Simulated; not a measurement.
C built on the 4H polytype prototype, relaxed with r2SCAN: the symmetry is P6_3/mmc (No. 194, hexagonal); a = 2.510 Å, c = 8.280 Å in the conventional setting, 5.65 Å³ an atom. Around C lie 4 C at 1.54 Å; around C lie 4 C at 1.54–1.57 Å. The primitive cell holds 8 atoms in 45.17 Å³. All values are calculated for a non-magnetic cell, which may be hypothetical.

Computed values: HSE06 (6×6×2) gives a least gap of 5.73 eV and a least direct gap of 6.69 eV. PBEsol's static dielectric constant, on its own cell and averaged over directions, is 5.9.

What is the density?
The cell holds 8 C: M = 8×12.011 = 96.09 u in V = 45.17 Å³. ρ = 1.66054 × M/V = 1.66054 × 96.09/45.17 = 3.532 g/cm³, for the static r2SCAN lattice.

At what wavelength does absorption set in by HSE06, excitons left aside?
λ = 1239.84 eV nm/E: 216 nm for the least gap, where it needs phonons and is weak, and 185 nm for direct transitions. That lies in the ultraviolet, so by this gap the crystal is transparent to visible light.

As a gate dielectric 2 nm thick, what equivalent oxide thickness and capacitance would it have, with 3.9 for amorphous SiO₂?
EOT = t × 3.9/κ = 2 × 3.9/5.9 = 1.32 nm; C/A = ε₀κ/t = 8.854 × 5.9/2 = 26.1 fF/µm². This takes the ideal crystal's mean κ, without interface layers.

The meshes of the hybrids are coarse, so their gaps aren't converged to the digits shown.

Time and hardware: 7 timed runs behind this took 1.3 to 41 s of wall time each (median 7.6 s), on 4 threads of Arm Neoverse V1. For example: PBE band structure (8 atoms), 1.7 s; r2SCAN relaxation (8 atoms), 7.6 s; PBE relaxation (8 atoms), 8.3 s; PBEsol phonon run, 41 s. Each time covers all that its run computed. The hosts were shared, so the times are rough. The program was a development build.
